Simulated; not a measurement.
Ga started on a Sn site and Ga started on a Sn site, 7.95 Å apart on the ideal sites in chalcopyrite ZnSnP2, 64 atoms, charge 0

All numbers below come from DFT, PBEsol, PAW, plane waves.

Command:

```sh
dft run in.yaml --threads 8 --pin off --max-ram 118750MiB --runs-dir r --events-out ev --progress --plain --backend cuda --devices 0,
```

The input less its lattice and atoms:

```yaml
crystal:
  symmetry: { detect: false }
kpoints:
  mp_grid: { grid: [1, 1, 1], shift: [0.25, 0.25, 0.25] }
hamiltonian:
  xc: pbesol
scf:
  occupations: { method: fermi_dirac, width: 0.01 }
relax:
  f_tol: 0.03
  max_steps: 80
  escape_saddle: false
  adjacent_minimum: "off"
output:
  forces: true
  eigenvalues: true
  populations: true
```

Start:

```
Zn Ga Sn P
1.0
    11.24383   -0.00024   -0.00005
    -0.00024   11.24383   -0.00005
    -0.00005   -0.00005   11.28096
Zn Ga Sn P
16 2 14 32
Direct
  0.99942 0.00450 0.00045
  0.99618 0.49872 0.99835
  0.49542 0.00134 0.00419
  0.49938 0.50344 0.99849
  0.99929 0.24921 0.25038
  0.00325 0.74856 0.25189
  0.50156 0.25029 0.24991
  0.50209 0.75109 0.25067
  0.25344 0.99872 0.75092
  0.24822 0.50238 0.75049
  0.74875 0.99635 0.74894
  0.74816 0.50152 0.75090
  0.25141 0.25061 0.49771
  0.24976 0.75162 0.50230
  0.74987 0.24852 0.49978
  0.75126 0.75057 0.49962
  0.99853 0.00100 0.50019
  0.49486 0.50201 0.50024
  0.00116 0.49978 0.49959
  0.49886 0.00085 0.50054
  0.25005 0.00002 0.24952
  0.24864 0.50333 0.24673
  0.74866 0.99727 0.25222
  0.75444 0.49811 0.24891
  0.25218 0.24893 0.99897
  0.24876 0.75036 0.00125
  0.74749 0.25027 0.00045
  0.74813 0.75085 0.00095
  0.00039 0.24774 0.75005
  0.99884 0.75094 0.74926
  0.49867 0.25059 0.74956
  0.49890 0.74832 0.75179
  0.11340 0.12547 0.12310
  0.11425 0.62402 0.12908
  0.61388 0.12246 0.12313
  0.61057 0.62366 0.12378
  0.13725 0.12560 0.62728
  0.13475 0.62971 0.62542
  0.63993 0.12444 0.62472
  0.63879 0.62373 0.62798
  0.38659 0.37483 0.12410
  0.38761 0.87553 0.12675
  0.88704 0.37378 0.12242
  0.88854 0.87197 0.12444
  0.37440 0.13666 0.37782
  0.37500 0.63887 0.37450
  0.87573 0.13835 0.37661
  0.87652 0.64114 0.37499
  0.12379 0.36349 0.37540
  0.12518 0.86357 0.37474
  0.62759 0.36514 0.37659
  0.62450 0.86233 0.37805
  0.37408 0.11469 0.87537
  0.37667 0.61107 0.87435
  0.87706 0.11065 0.87718
  0.87443 0.61154 0.87479
  0.36447 0.37462 0.62713
  0.36314 0.87807 0.62538
  0.85976 0.37551 0.62475
  0.86155 0.87508 0.62394
  0.12721 0.38671 0.87443
  0.12236 0.88878 0.87571
  0.62507 0.38746 0.87537
  0.62481 0.89132 0.87606
```

Steps:

| step | energy less the first (eV) | largest force component (eV/Å) |
| --- | --- | --- |
| start | 0.000 | 0.991 |
| 1 | -0.994 | 0.322 |
| 2 | -1.035 | 0.192 |
| 3 | -1.080 | 0.094 |
| 4 | -1.095 | 0.039 |
| 5 | -1.096 | 0.011 |

A structure on the way, about -1.03 eV from the start:

```xyz
64
Lattice="11.2438 -0.0002 -0.0001 -0.0002 11.2438 -0.0001 -0.0001 -0.0001 11.2810" Properties=species:S:1:pos:R:3 pbc="T T T"
Zn   11.2301    0.0179   11.2582
Zn   11.2248    5.6274   11.2648
Zn    5.6075    0.0121   11.2795
Zn    5.6162    5.6490   11.2767
Zn   11.2082    2.7981    2.8647
Zn    0.0463    8.4519    2.8402
Zn    5.6708    2.8423    2.8366
Zn    5.5811    8.4278    2.8736
Zn    2.7896    0.0379    8.3939
Zn    2.8243    5.5608    8.4324
Zn    8.4319   11.1765    8.4209
Zn    8.4003    5.6550    8.3943
Zn    2.8135    2.7969    5.7052
Zn    2.8017    8.4233    5.5767
Zn    8.4275    2.8054    5.5730
Zn    8.4301    8.4291    5.7075
Ga   11.2086   11.2265    5.6610
Ga    5.5859    5.5892    5.6752
Sn    0.0127    5.6182    5.6608
Sn    5.6211    0.0044    5.6665
Sn    2.7581    0.0491    2.8964
Sn    2.8410    5.6350    2.8713
Sn    8.4558    0.0152    2.8588
Sn    8.3851    5.6658    2.8953
Sn    2.8266    2.8180    0.0224
Sn    2.8313    8.4690    0.0633
Sn    8.4691    2.8576    0.0424
Sn    8.4535    8.4401    0.0064
Sn    0.0043    2.7548    8.4469
Sn    0.0399    8.4747    8.4626
Sn    5.6492    2.8409    8.4774
Sn    5.6114    8.3751    8.4485
P     1.2365    1.4198    1.3909
P     1.2780    7.0009    1.3980
P     6.9116    1.4075    1.3941
P     6.8686    7.0610    1.4078
P     1.4479    1.3352    6.9442
P     1.5662    7.0270    7.0482
P     7.1838    1.4183    7.0346
P     7.0673    6.9652    6.9485
P     4.3734    4.2357    1.4137
P     4.3382    9.9016    1.4775
P     9.9687    4.2745    1.4769
P     9.9993    9.8516    1.4117
P     4.2526    1.5717    4.2374
P     4.2985    7.0872    4.3117
P     9.9144    1.4638    4.2980
P     9.8639    7.1900    4.2550
P     1.4126    4.0598    4.2425
P     1.3302    9.7743    4.2979
P     6.9475    4.1615    4.2965
P     7.0284    9.7004    4.2464
P     4.1932    1.2774    9.8243
P     4.1526    6.8778    9.8660
P     9.7660    1.2543    9.8418
P     9.8242    6.9015    9.8069
P     4.1606    4.2350    6.9954
P     4.0676    9.8015    7.0192
P     9.6925    4.1803    7.0214
P     9.7834    9.8654    6.9899
P     1.3942    4.3219    9.8600
P     1.4576   10.0078    9.8716
P     7.0613    4.3879    9.8789
P     7.0043    9.9458    9.8601
```

End:

```xyz
64
Lattice="11.2438 -0.0002 -0.0001 -0.0002 11.2438 -0.0001 -0.0001 -0.0001 11.2810" Properties=species:S:1:pos:R:3 pbc="T T T"
Zn   11.2363    0.0034   11.2777
Zn   11.2344    5.6249   11.2761
Zn    5.6129    0.0032   11.2768
Zn    5.6147    5.6253   11.2786
Zn   11.2193    2.7878    2.8546
Zn    0.0338    8.4564    2.8511
Zn    5.6558    2.8344    2.8510
Zn    5.5975    8.4096    2.8548
Zn    2.7788    0.0262    8.4178
Zn    2.8272    5.5878    8.4264
Zn    8.4482   11.2094    8.4263
Zn    8.3996    5.6479    8.4183
Zn    2.8016    2.8097    5.6873
Zn    2.8031    8.4346    5.6009
Zn    8.4254    2.8131    5.6012
Zn    8.4237    8.4318    5.6876
Ga   11.2359   11.2413    5.6663
Ga    5.6144    5.6190    5.6666
Sn    0.0045    5.6281    5.6580
Sn    5.6269    0.0063    5.6579
Sn    2.7838   11.2433    2.8836
Sn    2.8483    5.6572    2.8818
Sn    8.4702    0.0354    2.8819
Sn    8.4058    5.6214    2.8841
Sn    2.8194    2.8215    0.0195
Sn    2.8196    8.4430    0.0224
Sn    8.4419    2.8212    0.0223
Sn    8.4416    8.4436    0.0193
Sn    0.0220    2.7792    8.4376
Sn   11.2271    8.4730    8.4446
Sn    5.6048    2.8513    8.4451
Sn    5.6436    8.4008    8.4378
P     1.2630    1.3987    1.4060
P     1.2725    7.0154    1.4138
P     6.8950    1.3940    1.4141
P     6.8856    7.0209    1.4065
P     1.4623    1.3388    6.9569
P     1.5495    7.0450    7.0543
P     7.1714    1.4237    7.0543
P     7.0843    6.9608    6.9572
P     4.3601    4.2309    1.4288
P     4.3492    9.8556    1.4399
P     9.9712    4.2339    1.4400
P     9.9821    9.8530    1.4288
P     4.2257    1.5605    4.2406
P     4.3014    7.1082    4.3221
P     9.9231    1.4865    4.3221
P     9.8475    7.1825    4.2409
P     1.4009    4.0768    4.2228
P     1.3254    9.7737    4.3032
P     6.9471    4.1517    4.3032
P     7.0227    9.6986    4.2229
P     4.1969    1.2724    9.8396
P     4.1947    6.8847    9.8498
P     9.8162    1.2630    9.8491
P     9.8185    6.8945    9.8396
P     4.1412    4.2691    6.9601
P     4.0696    9.8202    7.0361
P     9.6915    4.1984    7.0369
P     9.7632    9.8912    6.9608
P     1.4071    4.3456    9.8587
P     1.4177    9.9840    9.8679
P     7.0393    4.3618    9.8686
P     7.0287    9.9674    9.8587
```

The calculation finished and met its thresholds.

Time: 9.2 s of wall time on one NVIDIA GB300 with 8 processor threads, on a host shared with other runs; peak host memory 2.2 GiB.

How much energy did the relaxation gain, and which atom moved most?

1.10 eV in 5 steps, from a start with small random displacements; atom 40 (P) moved 0.17 Å, the median atom 0.04 Å (drift of the whole cell removed).

The run had no spin, and a state with a moment may lie lower. The one k point has no symmetry partners, which can distort the end along one axis.
